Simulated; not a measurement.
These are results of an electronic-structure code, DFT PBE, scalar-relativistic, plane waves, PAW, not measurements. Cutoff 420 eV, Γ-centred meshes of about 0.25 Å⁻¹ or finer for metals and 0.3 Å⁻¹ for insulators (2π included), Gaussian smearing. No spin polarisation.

A search over trial structures of In3AuF3 gave this relaxed cell.

```
In Au F
1.0
     5.27976    0.00000    0.00000
     0.00000    5.27976    0.00000
     0.00000    0.00000    5.27976
In Au F
3 1 3
Direct
  0.50000 0.00000 0.00000
  0.00000 0.50000 0.00000
  0.00000 0.00000 0.50000
  0.00000 0.00000 0.00000
  0.00000 0.50000 0.50000
  0.50000 0.00000 0.50000
  0.50000 0.50000 0.00000
```

Wave vectors count in units of this cell's reciprocal vectors.

**Question.** Is it a true minimum?

**Answer.** No. The phonons at Γ go imaginary, to 155i cm⁻¹ at q = (0.00, 0.00, 0.00). (Phonon run: 6×6×6 k mesh, Gaussian smearing of 0.10 eV.) With atoms moved at random and symmetry off, it falls by 83 meV/atom into Cm (No. 8). Conventional cell: a = 7.749 Å, b = 7.630 Å, c = 5.470 Å, β = 90.9°. Around In on a site of symmetry m lie 2 F at 2.24 Å and 2 Au at 2.72–2.80 Å; In on a site of symmetry 1 has 2 F at 2.23–2.24 Å and 2 Au at 2.74 Å; Au has 6 In at 2.72–2.80 Å; F on a site of symmetry m has 2 In at 2.24 Å; 1 more site not described.

Space group Cm (No. 8). a = 7.749 Å, b = 7.630 Å, c = 5.470 Å, α = 90.00°, β = 90.93°, γ = 90.00°
```csv
atom,site,symmetry,x,y,z
In,2a,m,0.9590,0.0000,0.5091
In,4b,1,0.2740,0.7696,0.9618
Au,2a,m,0.0057,0.0000,0.0173
F,2a,m,0.4514,0.0000,0.9290
F,4b,1,0.7701,0.7822,0.5606
```

These runs have no spin–orbit coupling, which can matter for Au. An odd number of electrons in the primitive cell allows no gap without spin; a larger cell or a magnetic state could open one. Phonons of metals hang on the k mesh and the smearing.

Wall times, where recorded: PBE phonon run, 1.7 min on 3 threads; PBE cell relaxation (2 runs, 7 atoms), 37 s to 7.7 min each on one thread. They ran on Arm Neoverse V1. Launch command of the longest: `dft run input.yaml --threads 1 --pin off --max-ram 2560MiB --backend cpu --events-out ev --progress --plain --runs-dir out`. Each time covers all that its run computed. The hosts were shared with other jobs. The program was a development build.
